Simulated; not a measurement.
Level of theory: DFT PBE, scalar-relativistic, plane waves, PAW. Settings: cutoff 420 eV, Γ-centred meshes spaced at most about 0.3 Å⁻¹, and about 0.25 Å⁻¹ or finer for metals (2π included), Gaussian smearing. No spin polarisation.

All energies are static (0 K, no zero-point motion).

Two forms of TaGe3W2 were relaxed alike.

A.

```cif
data_structure
_symmetry_space_group_name_H-M 'P6_3/mcm'
_symmetry_Int_Tables_number 193
_cell_length_a 5.4259
_cell_length_b 5.4259
_cell_length_c 7.6811
_cell_angle_alpha 90.000
_cell_angle_beta 90.000
_cell_angle_gamma 120.000
_cell_volume 195.84
loop_
_atom_site_label
_atom_site_type_symbol
_atom_site_symmetry_multiplicity
_atom_site_Wyckoff_symbol
_atom_site_fract_x
_atom_site_fract_y
_atom_site_fract_z
_atom_site_occupancy
Ta1 Ta 2 b 0.00000 0.00000 0.50000 1
Ge1 Ge 6 g 0.33970 0.00000 0.25000 1
W1 W 4 d 0.66667 0.33333 0.50000 1
```

B.

```cif
data_structure
_symmetry_space_group_name_H-M 'Cmmm'
_symmetry_Int_Tables_number 65
_cell_length_a 5.4691
_cell_length_b 9.5315
_cell_length_c 4.3624
_cell_angle_alpha 90.000
_cell_angle_beta 90.000
_cell_angle_gamma 90.000
_cell_volume 227.40
loop_
_atom_site_label
_atom_site_type_symbol
_atom_site_symmetry_multiplicity
_atom_site_Wyckoff_symbol
_atom_site_fract_x
_atom_site_fract_y
_atom_site_fract_z
_atom_site_occupancy
Ta1 Ta 2 b 0.50000 0.00000 0.00000 1
Ge1 Ge 2 a 0.00000 0.00000 0.00000 1
Ge2 Ge 4 j 0.00000 0.32744 0.50000 1
W1 W 4 e 0.25000 0.25000 0.00000 1
```

Question: Which form is favoured at zero pressure, and by what margin per atom?

Answer: A is lower, by 31 meV/atom. A has space group P6_3/mcm (No. 193), 16.3 Å³/atom and no gap on its mesh; B has space group Cmmm (No. 65), 19.0 Å³/atom and no gap. Counting Ge atoms around Ta and W (those within 1.25 times the shortest such distance or 1.15 times the sum of covalent radii, 1.27 where that leaves under three), A and B both have Ta 6, W 6. The denser one is the lower, and pressure would at first widen the difference. Even the lower one lies +0.12 eV/atom against the reference forms of the elements (uncorrected), so neither is stable at this level. Both come from invented guesses.

Spin–orbit coupling, which can matter for Ta and W, is left out. Cells relaxed within their symmetry can be saddle points.
